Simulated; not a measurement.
input.yaml

```yaml
crystal:
  lattice:
    - [12.0, 0.0, 0.0]
    - [0.0, 12.3, 0.0]
    - [0.0, 0.0, 12.6]
  atoms:
    - { symbol: Cl, position: [0.5, 0.5, 0.420105062] }
    - { symbol: Cl, position: [0.5, 0.5, 0.579894938] }
hamiltonian:
  xc: rpbe
  pseudopotentials:
    kind: paw_fr
    paw:
      Cl: "pseudopotentials/Cl.paw"
basis:
  ecutwfc: 420
  fft_grid_basis: typed
kpoints:
  mp_grid: { grid: [1, 1, 1], shift: [0, 0, 0] }
magnetization:
  noncollinear: true
  spin_orbit: true
scf:
  occupations: { method: fermi_dirac, width: 0.01 }
```

Terminal output

```
Engine: dft, aarch64-unknown-linux-gnu
Pseudopotentials: kind: paw_fr
Pseudopotential: Cl, paw_fr, valence charge 7, recommended cutoff 420 eV (normal) 
Functional definition: RPBE
  parameter kappa = 0.804
  parameter beta = 0.06672455060314922
  exchange = rpbe_x(kappa = kappa, mu = beta*pi^2/3)
  correlation = pbe_c(beta = beta)
non-collinear run that drives no moment, with spin-orbit: no starting moment large enough to seed its density (crystal.atoms[].spin), no starting occupations that ask for one, no magnetisation constraint and no magnetic field, so the semilocal B_xc is pinned to zero
Crystal: 2 atoms, lattice volume = 1859.760 Å³
Basis set: ecut = 420 eV, 36331 PW (Γ)
Bands: 22, of which v1, the nominal top of the filled ones, is band 14 counted from 1 (13 counted from 0)
Symmetry: 8 space group operations + 8 with time reversal
Magnetic group: BNS 47.250 (UNI 348), of the structure as read, at distance tolerance 1.2e-4 Å
k-points: 1
Projection manifold: j_resolved (fully-relativistic pseudo-atomic orbitals)
Non-local potential: Cl, projectors of the file, l = 0: 2, l = 1: 4, l = 2: 4
PAW form: soft (Blöchl's): semilocal exchange-correlation on the pseudo side does not see the compensation charge
PAW frozen core: Cl, regenerated for the run's functional, and the local potential with it (the file was generated under x = pbe(κ = 0.804, μ = 0.2195149727645171), c = pbe(β = 0.06672455060314922))
PAW one-centre angular grid: Cl, 110 points (default); XC on 64 Gauss nodes
Initial density: superposition of atomic densities (neutral atoms: chi_scale 0, normalization atom)
Initial wavefunctions: pseudopotential atomic-orbital guess
Functional: x = rpbe, c = pbe(β = 0.06672455060314922)
SCF iter   1: F=—  HF=-2166.933560 eV  |F-HF|=—  |Δ(HF+E_count)|=         —  Δρ=9.06e-3  dr2=8.24e-1  dr2_m=0.00e0 (ungated)  ethr=3.10e-3  |M|=0.00e0 ∫|m|=0.00e0 μB  |m|>n=0.0e0 m-floor=0.0e0 τ_xc=0.0e0  β_m=0.30  ⟨swp⟩=9.0  Hψ=75  notcnv=0
spin=Noncollinear: Resta preconditioning applied to the charge; magnetization (m_x, m_y, m_z) channels mix plain (no charge-response kernel on spin).
SCF iter   2: F=—  HF=-2166.748688 eV  |F-HF|=—  |Δ(HF+E_count)|=   1.85e-1  Δρ=5.93e-3  dr2=3.45e-1  dr2_m=0.00e0 (ungated)  ethr=3.10e-3  |M|=0.00e0 ∫|m|=0.00e0 μB  |m|>n=0.0e0 m-floor=0.0e0 τ_xc=0.0e0  β_m=0.57  ⟨swp⟩=2.0  Hψ=16  notcnv=0
SCF iter   3: F=—  HF=-2166.637948 eV  |F-HF|=—  |Δ(HF+E_count)|=   1.11e-1  Δρ=4.37e-4  dr2=1.94e-3  dr2_m=0.00e0 (ungated)  ethr=2.47e-3  |M|=0.00e0 ∫|m|=0.00e0 μB  |m|>n=0.0e0 m-floor=0.0e0 τ_xc=0.0e0  β_m=0.56  ⟨swp⟩=2.0  Hψ=17  notcnv=0  defer=2
SCF iter   4: F=—  HF=-2166.637418 eV  |F-HF|=—  |Δ(HF+E_count)|=   5.30e-4  Δρ=1.69e-4  dr2=2.46e-4  dr2_m=0.00e0 (ungated)  ethr=1.39e-5  |M|=0.00e0 ∫|m|=0.00e0 μB  |m|>n=0.0e0 m-floor=0.0e0 τ_xc=0.0e0  β_m=0.71  ⟨swp⟩=4.0  Hψ=24  notcnv=0  defer=4
SCF iter   5: F=—  HF=-2166.637455 eV  |F-HF|=—  |Δ(HF+E_count)|=   3.76e-5  Δρ=4.00e-5  dr2=1.62e-5  dr2_m=0.00e0 (ungated)  ethr=1.76e-6  |M|=0.00e0 ∫|m|=0.00e0 μB  |m|>n=0.0e0 m-floor=0.0e0 τ_xc=0.0e0  β_m=0.70  ⟨swp⟩=2.0  Hψ=17  notcnv=0  defer=4
SCF iter   6: F=—  HF=-2166.637515 eV  |F-HF|=—  |Δ(HF+E_count)|=   5.98e-5  Δρ=6.63e-6  dr2=5.26e-7  dr2_m=0.00e0 (ungated)  ethr=1.16e-7  |M|=0.00e0 ∫|m|=0.00e0 μB  |m|>n=0.0e0 m-floor=0.0e0 τ_xc=0.0e0  β_m=0.69  ⟨swp⟩=3.0  Hψ=18  notcnv=0  defer=4
SCF iter   7: F=-2166.637515 eV  HF=-2166.637515 eV  |F-HF|=5.81e-9  |Δ(HF+E_count)|=   1.52e-8  Δρ=9.11e-7  dr2=1.66e-8  dr2_m=0.00e0 (ungated)  ethr=7.14e-10  |M|=0.00e0 ∫|m|=0.00e0 μB  |m|>n=0.0e0 m-floor=0.0e0 τ_xc=0.0e0  ⟨swp⟩=3.0  Hψ=26  notcnv=0
SCF 1 converged in 7 iterations: F = -2166.637515 eV  dr2 = 1.66e-8
SCF converged after 7 iterations
Magnetization: |M| = 0.0000 μB,  M = (+0.0000, +0.0000, +0.0000) μB
Absolute magnetization: 0.0000 μB (∫|m|)
  site 0: m = (+0.0000, +0.0000, +0.0000) μB, |m| = 0.0000 μB  (R = 0.83 Å)
  site 1: m = (+0.0000, +0.0000, +0.0000) μB, |m| = 0.0000 μB  (R = 0.83 Å)
Free energy (F): -2166.637515 eV
Harris-Foulkes:  -2166.637515 eV  (|F-HF|=5.81e-9)
Internal energy: -2166.637515 eV  (E = F + TS)
E sigma→0 (E₀):  -2166.637515 eV
Fermi energy:    -5.598527 eV
--- Per-component energies (eV) ---
  E_band       = -174.784041
  E_kinetic    = 318.666765
  E_local      = -1747.543143  (includes V_loc(G=0)·N_el)
  E_nonlocal   = 56.032227
  E_hartree    = 715.721817
  E_xc         = -212.819890
  E_vxc        = -241.133948  (∫ρ·V_xc dr)
  E_paw        = -1324.667607  (= ΣΔE_a)
  E_vpaw       = 7.747913  (= ΣTr[D̂ρ^β])
  E_aug_tail   = 0.000178  (compensation charges beyond the density's cutoff)
  E_ewald      = 28.056000
  E_core_change = -0.083863  (= ΣΔE_core)
  E_smearing   = -0.000000  (= −TS)
  E_closure    = -0.000000  (closes the sum)
  Σ components = -2166.637515   (vs F -2166.637515, Δ=0.00e0)
```

Cost: a run of the calculation behind this (2 atoms in its input) needed 2.3 s of wall time on 4 threads (processor not recorded). The program was a development build.
